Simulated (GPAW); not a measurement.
# CuF2 (P-3m1) in GPAW: notebook

The runs below take CuF2 through density of states, with LDA+U.

Everything below comes from runs of GPAW 26.7.0. Logs are shortened: lines on timing, memory, paths and dates and some standing lists are left out, and cuts for length are marked. The log counts tension as positive stress, the text compression.

### 1 The crystal as given

The structure is trigonal, space group P-3m1 (No. 164). The conventional cell has a = 2.937 Å, b = 2.937 Å, c = 4.737 Å, α = 90.00°, β = 90.00°, γ = 120.00°. Cu (site symmetry -3m) has 6 F at 2.07 Å as nearest neighbours. Around F (site symmetry 3m) lie 3 Cu at 2.07 Å.

The cell comes from a database or a generator and needn't be the stable form of this composition.

### 2 Density of states, LDA+U

Input file run.py:

```python
import numpy as np
from ase.dft.bandgap import bandgap
from ase.io import read, write
from ase.units import Bohr, GPa
from gpaw import GPAW, PW
from gpaw.elf import elf_from_dft_calculation

atoms = read('POSCAR')

calc = GPAW(mode=PW(800),
            xc='LDA',
            kpts={'size': (10, 10, 6), 'gamma': True},
            occupations={'name': 'fermi-dirac', 'width': 0.05},
            setups={'Cu': ':d,3.0'},
            nbands=25,
            convergence={'density': 1e-05, 'energy': 1e-05},
            maxiter=150,
            txt='gpaw.txt')
atoms.calc = calc
energy = atoms.get_potential_energy()
forces = atoms.get_forces()
stress = atoms.get_stress()
calc.write('gs.gpw')
write('result.traj', atoms)
print(f'Energy: {energy:.6f} eV')
print('Forces (eV/A):')
print(forces.round(4))
print('Stress (GPa):', (stress / GPa).round(3))
print('Fermi level:', round(calc.get_fermi_level(), 4), 'eV')
print(f'Gap: {bandgap(calc)[0]:.4f} eV, direct: {bandgap(calc, direct=True)[0]:.4f} eV')

# fields on the real-space grid
write('density.cube', atoms, data=calc.get_pseudo_density() * Bohr**3)
write('potential.cube', atoms, data=calc.get_electrostatic_potential())
write('elf.cube', atoms, data=elf_from_dft_calculation(calc).data)

dense = calc.fixed_density(kpts={'size': (15, 15, 9), 'gamma': True}, update_fermi_level=True,
                           nbands=37, convergence={'bands': 'CBM+6.0', 'eigenstates': 1e-6}, txt='dos.txt')
ef = dense.get_fermi_level()
dos = dense.dos(shift_fermi_level=False)
energies = np.linspace(ef - 14, ef + 6, 401)
spins = [None]
columns = [energies] + [dos.raw_dos(energies, spin=s, width=0.1) for s in spins]
for symbol, l in [('Cu', 0), ('Cu', 1), ('Cu', 2), ('F', 0), ('F', 1)]:
    for s in spins:
        columns.append(sum(dos.raw_pdos(energies, a=a.index, l=l, spin=s, width=0.1)
                           for a in atoms if a.symbol == symbol))
np.savetxt('dos.dat', np.array(columns).T, fmt='%.4f')
print('Fermi level on the dense mesh:', round(ef, 4), 'eV')
```

Input file POSCAR:

```
CuF2
1.0
    2.9366921323      0.0000000000      0.0000000000
   -1.4683460661      2.5432499896      0.0000000000
    0.0000000000      0.0000000000      4.7374939100
Cu F
1 2
Direct
    0.0000000000      0.0000000000      0.0000000000
    0.3333333333      0.6666666667      0.2520000000
    0.6666666667      0.3333333333      0.7480000000
```

Potentials or basis: the program's PAW data sets (release 1.2.1) made for this functional, pw.

Command:

```sh
OMP_NUM_THREADS=1 python run.py
```

gpaw.txt:

```text
__  _  _
 | _ |_)|_||  |
 |__||  | ||/\| - 26.7.0

Input parameters:
  mode=PW(ecut=800.0),
  convergence={'density': 1e-05, 'energy': 1e-05},
  kpts=MonkhorstPack(size=(10, 10, 6), gamma=True),
  maxiter=150,
  nbands=25,
  occupations=Occupations(name='fermi-dirac', width=0.05),
  setups={'Cu': ':d,3.0'},
  xc=XC(name='LDA')

Diagonalizing LCAO Hamiltonian
Converting LCAO to pw mode

           F

        F

       Cu

Atoms  # Å, Bohr magnetons
|   | symbol |         x |        y |        z |    initial magnetic moments |
|---|--------|-----------|----------|----------|-----------------------------|
| 0 |     Cu |  0.000000 | 0.000000 | 0.000000 | ( 0.0000,  0.0000,  0.0000) |
| 1 |      F | -0.000000 | 1.695500 | 1.193848 | ( 0.0000,  0.0000,  0.0000) |
| 2 |      F |  1.468346 | 0.847750 | 3.543645 | ( 0.0000,  0.0000,  0.0000) |

Unit cell  # Å
| periodic |         x |        y |        z |  lengths |     angles |
|----------|-----------|----------|----------|----------|------------|
|      yes |  2.936692 | 0.000000 | 0.000000 | 2.936692 |  90.000000 |
|      yes | -1.468346 | 2.543250 | 0.000000 | 2.936692 |  90.000000 |
|      yes |  0.000000 | 0.000000 | 4.737494 | 4.737494 | 120.000000 |

Number of symmetries: 12
Symmetry operations  # r_c * U_cc + t_c -> r_c
|    | kind |            matrix            |
|----|------|------------------------------|
|  0 |  σ   |  1, 1, 0,  0,-1, 0,  0, 0, 1 |
|  1 |  S6  |  1, 1, 0, -1, 0, 0,  0, 0,-1 |
|  2 |  E   |  1, 0, 0,  0, 1, 0,  0, 0, 1 |
|  3 |  C2  |  1, 0, 0, -1,-1, 0,  0, 0,-1 |
|  4 |  C2  |  0, 1, 0,  1, 0, 0,  0, 0,-1 |
|  5 |  C3  |  0, 1, 0, -1,-1, 0,  0, 0, 1 |
|  6 |  S6  |  0,-1, 0,  1, 1, 0,  0, 0,-1 |
|  7 |  σ   |  0,-1, 0, -1, 0, 0,  0, 0, 1 |
|  8 |  σ   | -1, 0, 0,  1, 1, 0,  0, 0, 1 |
|  9 |  i   | -1, 0, 0,  0,-1, 0,  0, 0,-1 |
| 10 |  C3  | -1,-1, 0,  1, 0, 0,  0, 0, 1 |
| 11 |  C2  | -1,-1, 0,  0, 1, 0,  0, 0,-1 |

BZ-sampling:
  Number of BZ points: 600
  Number of IBZ points: 72

  Monkhorst-Pack size: [10, 10, 6]
  Monkhorst-Pack shift: [0.05, 0.05, 0.08333333333333333]

K-points  # in reciprocal-cell coordinates
|     |                                coordinates |     weight |
|-----|--------------------------------------------|------------|
|   0 | (  0.00000000,   0.00000000,   0.00000000) | 0.00166667 |
|   1 | (  0.00000000,   0.00000000,   0.16666667) | 0.00333333 |
|   2 | (  0.00000000,   0.00000000,   0.33333333) | 0.00333333 |
|   3 | (  0.00000000,   0.00000000,   0.50000000) | 0.00166667 |
|   4 | (  0.10000000,   0.00000000,  -0.33333333) | 0.01000000 |
|   5 | (  0.10000000,   0.00000000,  -0.16666667) | 0.01000000 |
|   6 | (  0.10000000,   0.00000000,   0.00000000) | 0.01000000 |
|   7 | (  0.10000000,   0.00000000,   0.16666667) | 0.01000000 |
|   8 | (  0.10000000,   0.00000000,   0.33333333) | 0.01000000 |
|   9 | (  0.10000000,   0.00000000,   0.50000000) | 0.01000000 |
| ... |                                            |            |
|  71 | (  0.50000000,   0.50000000,   0.50000000) | 0.00500000 |

Plane wave coefficients: 1834
Cutoff: 800.0 eV

Spin-components: 1 (collinear spins)
Bands:           25
Projectors:      16
Spin-degeneracy: 2
Datatype:        complex128

Parallelization:
  kpt:    1
  domain: 1
  band:   1

Density:
  Valence electrons: 25.0
  Components: 1
  Grid points: [20 20 32]
  Charge: 0.0  # |e|

Potential:
  Grid points: [20 20 32]

species:
  Cu:
    name:    Copper
    Z:       29.0
    valence: 11
    core:    18
    charge:  0.0  # [|e|]
    Hubbard: {U: 3.0,  # eV
              l: 2,
              scale: True}
    compensation charges:
      type: gauss
      rc: 0.33  # [Å]
      lmax: 2
    cutoffs:
      filter: 2.06  # [Å]
      core: 2.43  # [Å]
    projectors
    | kind |    occ | energy [eV] | rcut [Å] |
    |------|--------|-------------|----------|
    |   4s |  1.000 |      -4.857 |    1.164 |
    |   4p |  0.000 |      -0.783 |    1.164 |
    |   3d | 10.000 |      -5.324 |    1.058 |
    |    s |        |      22.354 |    1.164 |
    |    p |        |      26.429 |    1.164 |
    |    d |        |      21.887 |    1.058 |

    Using partial waves for Cu as LCAO basis

  F:
    name:    Fluorine
    Z:       9.0
    valence: 7
    core:    2
    charge:  0.0  # [|e|]
    compensation charges:
      type: gauss
      rc: 0.20  # [Å]
      lmax: 2
    cutoffs:
      filter: 1.14  # [Å]
      core: 0.74  # [Å]
    projectors
    | kind |    occ | energy [eV] | rcut [Å] |
    |------|--------|-------------|----------|
    |   2s |  2.000 |     -29.647 |    0.635 |
    |   2p |  5.000 |     -11.293 |    0.635 |
    |    s |        |      -2.435 |    0.635 |
    |    p |        |      15.918 |    0.635 |
    |    d |        |       0.000 |    0.635 |

    Using partial waves for F as LCAO basis

Reference energy: -50349.014632  # eV

eigensolver:
  PPCG
  Converge bands: occupied
  niter=2

density mixing:
  MSR1-Mixer
  Pratt-step length: 0.05
  Maximum mixing coefficient: 0.75
  Old densities: 10
  SVD Regularization: 0.005
  Good broyden scale: 1.0
  Trust region scale: 1.0
  Backstep threshold: 4.0
  History deletion threshold: 6.0
  Fourier metric: weight=20.0, sigma=0.015

occupation numbers:
  Fermi-Dirac:
    width: 0.0500  # eV

poisson solver:
  ecut: 6400.0  # eV

xc functional:
  name: None

convergence criteria:
[... 6 lines left out ...]
|iter     | |      energy | eigst |  dens |
|---------|-|-------------|-------|-------|
|iter:   1| |  -14.590803 | -0.41 |       |
|iter:   2| |  -13.796009 | -2.04 | -1.07 |
|iter:   3| |  -12.514867 | -0.94 | -1.14 |
|iter:   4| |  -12.420516 | -2.21 | -1.58 |
|iter:   5| |  -12.413628 | -2.82 | -1.83 |
|iter:   6| |  -12.401889 | -3.21 | -2.19 |
|iter:   7| |  -12.401882 | -4.75 | -2.86 |
|iter:   8| |  -12.401837c| -6.22 | -3.45 |
|iter:   9| |  -12.401840c| -7.41c| -4.10 |
|iter:  10| |  -12.401838c| -7.56c| -4.82 |
|iter:  11| |  -12.401838c| -8.82c| -5.66c|

Converged in 11 steps
Energy contributions relative to reference atoms: (reference = -50349.014632)

Energy contributions:
  Kinetic:           9.544429
  Coulomb:         -11.373957
  Zero:              0.178439
  External:          0.000000
  Xc:              -10.708196
  Entropy:          -0.085102
  Spinorbit:         0.000000
  ----------------------------
  Free energy:     -12.444389
  Extrapolated:    -12.401838

dipole moment: (-3.139274, -5.437381, -10.128600)  # |e|*Ang

Fermi level: 0.715
Eigenvalues  # (at kpt = [0.000, 0.000, 0.000])
| band index |      eig [eV] | occ [0-2] |
|------------|---------------|-----------|
|          0 |       -21.214 |     2.000 |
|        ... |               |           |
|          5 |        -1.559 |     2.000 |
|          6 |        -1.559 |     2.000 |
|          7 |        -1.398 |     2.000 |
|          8 |        -1.294 |     2.000 |
|          9 |        -1.294 |     2.000 |
|         10 |        -0.909 |     2.000 |
[... 8 lines left out ...]
|         19 |        23.684 |     0.000 |
|         20 |        23.684 |     0.000 |
|        ... |               |           |
|         24 |        27.518 |     0.000 |

No gap
No difference between direct/indirect transitions

Forces  # eV/Ang
|        x |        y |        z |
|----------|----------|----------|
| -0.00000 | -0.00000 |  0.00000 |  # Cu   0
| -0.00000 |  0.00000 | -1.39444 |  # F    1
|  0.00000 | -0.00000 |  1.39444 |  # F    2

Stress tensor  # eV/Ang^3
|         x |         y |        z |
|-----------|-----------|----------|
|  0.045926 | -0.000000 | 0.000000 |
| -0.000000 |  0.045926 | 0.000000 |
|  0.000000 |  0.000000 | 0.117630 |

# Writing to gs.gpw (mode='')
```

It took 1.8 min on 1 thread of Arm Neoverse V2, shared host; peak memory 0.56 GiB.

What came out:

* Free energy: -12.4444 eV
* Pressure: -11.2 GPa
* Largest force: 1.394 eV/Å
* Band gap on the k mesh: none (metal or under the smearing width)
* Density of states at the Fermi level: 12.34 states/eV per cell

Forces on the atoms (eV/Å):
```
Cu   0.000  0.000  0.000
F    0.000  0.000 -1.394
F    0.000  0.000  1.394
```

Levels at points of the mesh, in eV from the Fermi level:
```csv
k point,band 9,band 10,band 11,band 12,band 13,band 14,band 15,band 16,band 17,band 18
"(0.00, 0.00, 0.00)",-2.01,-2.01,-1.62,-0.01,-0.01,3.53,9.45,12.75,18.64,18.64
"(0.00, 0.00, 0.50)",-2.01,-2.01,-1.53,0.05,0.05,4.84,7.74,15.81,17.53,18.66
"(0.50, 0.50, 0.00)",-2.07,-1.69,-1.45,-0.06,0.09,8.82,8.93,14.04,14.58,14.94
"(0.50, 0.50, 0.50)",-2.10,-1.69,-1.46,-0.06,0.00,8.74,8.93,12.58,14.19,16.79
```

States per cell in windows of 1 eV (zero at the Fermi level; states under -8 eV left out):
```csv
from (eV),total
-8.0,0.00
-7.0,0.00
-6.0,1.12
-5.0,3.63
-4.0,5.42
-3.0,2.05
-2.0,5.77
-1.0,2.74
0.0,1.26
1.0,0.00
2.0,0.00
3.0,0.02
4.0,0.16
5.0,0.29
```

Caveat: with these Cu and Au data sets, volumes or pressures lay over 1.5 % or 2 GPa off other programs in two to four cells of ten; an odd number of electrons without spin polarisation forces a metal; a magnetic or distorted state may lie lower; the run has no spin polarisation; U without spin polarisation on a metal has little footing.

### 3 Density of states, LDA+U

Changes to run.py since step 2:

```diff
@@ -1,9 +1,16 @@
 import numpy as np
+from ase import Atoms
 from ase.dft.bandgap import bandgap
-from ase.io import read, write
-from ase.units import Bohr, GPa
+from ase.io import write
+from ase.units import GPa
 from gpaw import GPAW, PW
-from gpaw.elf import elf_from_dft_calculation
 
-atoms = read('POSCAR')
+atoms = Atoms(['Cu', 'F', 'F'],
+              cell=[[2.9366921323, 0.0, 0.0],
+                    [-1.4683460661, 2.5432499896, 0.0],
+                    [0.0, 0.0, 4.73749391]],
+              scaled_positions=[[0.0, 0.0, 0.0],
+                                [0.3333333333, 0.6666666667, 0.252],
+                                [0.6666666667, 0.3333333333, 0.748]],
+              pbc=True)
 
@@ -13,3 +20,3 @@
             occupations={'name': 'fermi-dirac', 'width': 0.05},
-            setups={'Cu': ':d,3.0'},
+            setups={'Cu': ':d,4.0'},
             nbands=25,
@@ -31,7 +38,2 @@
 
-# fields on the real-space grid
-write('density.cube', atoms, data=calc.get_pseudo_density() * Bohr**3)
-write('potential.cube', atoms, data=calc.get_electrostatic_potential())
-write('elf.cube', atoms, data=elf_from_dft_calculation(calc).data)
-
 dense = calc.fixed_density(kpts={'size': (15, 15, 9), 'gamma': True}, update_fermi_level=True,
```

Potentials or basis: the program's PAW data sets (release 1.2.1) made for this functional, pw.

Command:

```sh
OMP_NUM_THREADS=1 python run.py
```

Wall time 1.8 min (1 thread of Arm Neoverse V2, shared host); peak memory 0.56 GiB.

It converged, with:

- Free energy: -12.3499 eV
- Pressure: -11.3 GPa
- Largest force: 1.396 eV/Å
- Band gap on the k mesh: none (metal or under the smearing width)
- Density of states at the Fermi level: 12.24 states/eV per cell

Forces in eV/Å, atoms in the order of the input:
```
Cu   0.000  0.000  0.000
F    0.000  0.000 -1.396
F    0.000  0.000  1.396
```

Stress tensor (GPa, compression positive):
```
 -7.52   0.00   0.00
  0.00  -7.52   0.00
  0.00   0.00 -18.95
```

Levels at points of the mesh, in eV from the Fermi level:
```
           k point  band 10  band 11  band 12  band 13  band 14  band 15  band 16  band 17
(0.00, 0.00, 0.00)    -2.02    -1.76    -0.01    -0.01     3.67     9.59    12.85    18.82
(0.00, 0.00, 0.50)    -2.17    -1.65     0.05     0.05     4.99     7.86    15.94    17.61
(0.50, 0.50, 0.00)    -1.87    -1.60    -0.07     0.09     8.96     9.09    14.12    14.74
(0.50, 0.50, 0.50)    -1.87    -1.62    -0.06     0.00     8.91     9.08    12.70    14.27
```

States per cell in windows of 0.5 eV (zero at the Fermi level; states under -8 eV left out):
```tsv
from (eV)	total
-8.0	0.00
-7.5	0.00
-7.0	0.00
-6.5	0.00
-6.0	0.01
-5.5	0.88
-5.0	2.07
-4.5	1.59
-4.0	3.58
-3.5	1.78
-3.0	1.71
-2.5	1.46
-2.0	4.24
-1.5	0.69
-1.0	0.01
-0.5	2.73
0.0	1.26
0.5	0.00
1.0	0.00
1.5	0.00
2.0	0.00
2.5	0.00
3.0	0.00
3.5	0.01
4.0	0.05
4.5	0.08
5.0	0.13
5.5	0.16
```

Caveat: with these Cu and Au data sets, volumes or pressures lay over 1.5 % or 2 GPa off other programs in two to four cells of ten; an odd number of electrons without spin polarisation forces a metal; a magnetic or distorted state may lie lower; the run has no spin polarisation; U without spin polarisation on a metal has little footing.

### 4 Density of states, LDA+U

Changes to run.py since step 3:

```diff
@@ -1,5 +1,4 @@
 import numpy as np
-from ase import Atoms
 from ase.dft.bandgap import bandgap
-from ase.io import write
+from ase.io import read, write
 from ase.units import GPa
@@ -7,10 +6,3 @@
 
-atoms = Atoms(['Cu', 'F', 'F'],
-              cell=[[2.9366921323, 0.0, 0.0],
-                    [-1.4683460661, 2.5432499896, 0.0],
-                    [0.0, 0.0, 4.73749391]],
-              scaled_positions=[[0.0, 0.0, 0.0],
-                                [0.3333333333, 0.6666666667, 0.252],
-                                [0.6666666667, 0.3333333333, 0.748]],
-              pbc=True)
+atoms = read('CuF2.xyz')
 
@@ -20,3 +12,3 @@
             occupations={'name': 'fermi-dirac', 'width': 0.05},
-            setups={'Cu': ':d,4.0'},
+            setups={'Cu': ':d,8.0'},
             nbands=25,
```

Input file CuF2.xyz:

```xyz
3
Lattice="2.9366921323 0.0000000000 0.0000000000 -1.4683460661 2.5432499896 0.0000000000 0.0000000000 0.0000000000 4.7374939100" Properties=species:S:1:pos:R:3 pbc="T T T"
Cu     0.0000000000      0.0000000000      0.0000000000
F     -0.0000000001      1.6954999932      1.1938484653
F      1.4683460663      0.8477499964      3.5436454447
```

Command:

```sh
OMP_NUM_THREADS=1 python run.py
```

Run time: 1.8 min. Hardware: 1 thread of Arm Neoverse V2, shared host; peak memory 0.56 GiB.

Results (log left out):

```
Free energy                          : -12.0969 eV
Pressure                             : -11.8 GPa
Largest force                        : 1.371 eV/Å
Band gap on the k mesh               : none (metal or under the smearing width)
Density of states at the Fermi level : 11.83 states/eV per cell
```

Forces in eV/Å, atoms in the order of the input:
```
Cu   0.000  0.000  0.000
F    0.000  0.000 -1.371
F    0.000  0.000  1.371
```

Stress tensor (GPa, compression positive):
```
 -8.12   0.00   0.00
  0.00  -8.12   0.00
  0.00   0.00 -19.06
```

Levels at points of the mesh, in eV from the Fermi level:
| k point | band 9 | band 10 | band 11 | band 12 | band 13 | band 14 | band 15 | band 16 | band 17 | band 18 |
| --- | --- | --- | --- | --- | --- | --- | --- | --- | --- | --- |
| (0.00, 0.00, 0.00) | -1.83 | -1.83 | -1.68 | 0.01 | 0.01 | 4.25 | 10.17 | 13.23 | 19.54 | 19.54 |
| (0.00, 0.00, 0.50) | -2.02 | -1.92 | -1.92 | 0.07 | 0.07 | 5.58 | 8.35 | 16.44 | 17.94 | 19.58 |
| (0.50, 0.50, 0.00) | -2.62 | -2.54 | -2.09 | -0.08 | 0.10 | 9.56 | 9.77 | 14.47 | 15.36 | 15.42 |
| (0.50, 0.50, 0.50) | -2.43 | -2.35 | -2.14 | -0.07 | -0.01 | 9.60 | 9.69 | 13.17 | 14.62 | 17.69 |

States per cell in windows of 0.5 eV (zero at the Fermi level; states under -8 eV left out):
| from (eV) | total | F p | Cu d | Cu p | Cu s | F s |
| --- | --- | --- | --- | --- | --- | --- |
| -8.0 | 0.00 | 0.00 | 0.00 | 0.00 | 0.00 | 0.00 |
| -7.5 | 0.00 | 0.00 | 0.00 | 0.00 | 0.00 | 0.00 |
| -7.0 | 0.00 | 0.00 | 0.00 | 0.00 | 0.00 | 0.00 |
| -6.5 | 0.00 | 0.00 | 0.00 | 0.00 | 0.00 | 0.00 |
| -6.0 | 0.00 | 0.00 | 0.00 | 0.00 | 0.00 | 0.00 |
| -5.5 | 0.38 | 0.18 | 0.13 | 0.01 | 0.06 | 0.00 |
| -5.0 | 1.67 | 0.82 | 0.61 | 0.16 | 0.19 | 0.02 |
| -4.5 | 2.17 | 1.12 | 0.89 | 0.38 | 0.08 | 0.01 |
| -4.0 | 3.70 | 1.83 | 1.88 | 0.36 | 0.06 | 0.02 |
| -3.5 | 1.60 | 0.69 | 0.89 | 0.16 | 0.03 | 0.01 |
| -3.0 | 2.48 | 1.12 | 1.24 | 0.34 | 0.04 | 0.01 |
| -2.5 | 3.42 | 1.54 | 1.70 | 0.38 | 0.07 | 0.01 |
| -2.0 | 2.56 | 1.59 | 0.87 | 0.33 | 0.01 | 0.01 |
| -1.5 | 0.03 | 0.02 | 0.01 | 0.00 | 0.00 | 0.00 |
| -1.0 | 0.02 | 0.01 | 0.01 | 0.00 | 0.00 | 0.00 |
| -0.5 | 2.72 | 1.29 | 1.19 | 0.02 | 0.00 | 0.01 |
| 0.0 | 1.25 | 0.66 | 0.51 | 0.00 | 0.00 | 0.00 |
| 0.5 | 0.00 | 0.00 | 0.00 | 0.00 | 0.00 | 0.00 |
| 1.0 | 0.00 | 0.00 | 0.00 | 0.00 | 0.00 | 0.00 |
| 1.5 | 0.00 | 0.00 | 0.00 | 0.00 | 0.00 | 0.00 |
| 2.0 | 0.00 | 0.00 | 0.00 | 0.00 | 0.00 | 0.00 |
| 2.5 | 0.00 | 0.00 | 0.00 | 0.00 | 0.00 | 0.00 |
| 3.0 | 0.00 | 0.00 | 0.00 | 0.00 | 0.00 | 0.00 |
| 3.5 | 0.00 | 0.00 | 0.00 | 0.00 | 0.00 | 0.00 |
| 4.0 | 0.01 | 0.00 | 0.00 | 0.00 | 0.01 | 0.00 |
| 4.5 | 0.05 | 0.01 | 0.00 | 0.00 | 0.04 | 0.01 |
| 5.0 | 0.07 | 0.02 | 0.00 | 0.01 | 0.07 | 0.01 |
| 5.5 | 0.12 | 0.04 | 0.00 | 0.02 | 0.11 | 0.02 |

Caveat: with these Cu and Au data sets, volumes or pressures lay over 1.5 % or 2 GPa off other programs in two to four cells of ten; an odd number of electrons without spin polarisation forces a metal; a magnetic or distorted state may lie lower; the run has no spin polarisation; U without spin polarisation on a metal has little footing.

### 5 Summary

```csv
U,gap on the mesh (eV),pressure (GPa),largest force (eV/Å)
Cu d U = 3 eV,none,-11.2,1.39
Cu d U = 4 eV,none,-11.3,1.40
Cu d U = 8 eV,none,-11.8,1.37
```

Alike in all rows: task density of states; level LDA+U; potentials or basis the program's PAW data sets (release 1.2.1) made for this functional, pw; no spin polarisation; cell as given; k mesh 10 × 10 × 6; cutoff (eV) 800; smearing fermi-dirac 0.05 eV.

Every run on the cell as given and a fine mesh finds a metal.

Caveats: with these Cu and Au data sets, volumes or pressures lay over 1.5 % or 2 GPa off other programs in two to four cells of ten; an odd number of electrons without spin polarisation forces a metal; a magnetic or distorted state may lie lower; the run has no spin polarisation; U without spin polarisation on a metal has little footing.

Total energies depend on the potentials used, so only differences within one code and one set of settings carry meaning.
